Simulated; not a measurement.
This input for ThMn2Si2 in the ThCr2Si2-type structure was spoiled on purpose:

```yaml
crystal:
  lattice:
    - [0.0, 3.9822420605, 0.0]
    - [3.9822420605, 0.0, 0.0]
    - [3.9822420605, 3.9822420605, -10.4183013772]
  atoms:
    - { symbol: Th, position: [-4.39e-08, -4.39e-08, 4.39e-08] }
    - { symbol: Mn, position: [0.75, 0.25, 0.75], spin: 3.5 }
    - { symbol: Mn, position: [0.25, 0.75, 0.75], spin: 3.5 }
    - { symbol: Si, position: [0.3756341223, 0.3756341223, 0.6243658777] }
    - { symbol: Si, position: [0.624365788, 0.624365788, 0.375634212] }
    - { symbol: Th, position: [4.39e-08, 4.39e-08, 0.4999999561] }
    - { symbol: Mn, position: [0.75, 0.25, 0.25], spin: -3.5 }
    - { symbol: Mn, position: [0.25, 0.75, 0.25], spin: -3.5 }
    - { symbol: Si, position: [0.375634212, 0.375634212, 0.124365788] }
    - { symbol: Si, position: [0.6243658777, 0.6243658777, 0.8756341223] }
basis:
  ecutwfc: "30 meV"
  ecutrho_ratio: 4
kpoints:
  mp_grid: { grid: [10, 10, 5] }
hamiltonian:
  xc: pbe
scf:
  occupations: { method: gaussian, width: 0.05 }
  max_iter: 75
output:
  forces: true
  stress: true
magnetization:
  spin_polarized: true
```

Launched as:
```sh
dft run input.yaml --threads 4 --pin off --max-ram 8192MiB --backend cpu --events-out ev --progress --plain --runs-dir out
```

**Question.** What is wrong with it?

**Answer.** A cutoff in the wrong unit. Against the sound input: basis.ecutwfc: 420 → "30 meV" (the cap on iterations is only a precaution).

What the program printed:

```
Error: inconsistent input (basis.ecutwfc, kpoints): the smallest per-k basis holds n_pw = 0 plane waves (k-point 1, counted from 0 among those solved) but the deck needs at least 51 band(s) per channel, and no run solves more bands than the smallest per-k basis has plane waves; raise basis.ecutwfc until the smallest per-k basis, which caps the automatic band count, holds at least 51 plane waves
```

The input was refused before any iteration. Run time: 0.05 s on 4 threads of Arm Neoverse V2, with other jobs on the host, peak memory 0.084 GiB. The run before the change (PBE, 420 eV, 10×10×5 mesh) gave:

```tsv
run	P (GPa)	gap on the mesh (eV)	cell moment (μB)	largest force component (eV/Å)
sound	0.0	0 (bands touch)	0.00	0.003
```

The two runs also differ in their start: the sound one had the moments 0.00, 1.93, 1.93, 0.00, 0.00, 0.00, -1.93, -1.93, 0.00, 0.00 μB typed, and went on from the state of an earlier run.

The start was a prototype's sites filled with these elements; the Crystallography Open Database holds the compound in this structure.

Of that run: The run wasn't fully tested for a lower electronic state.
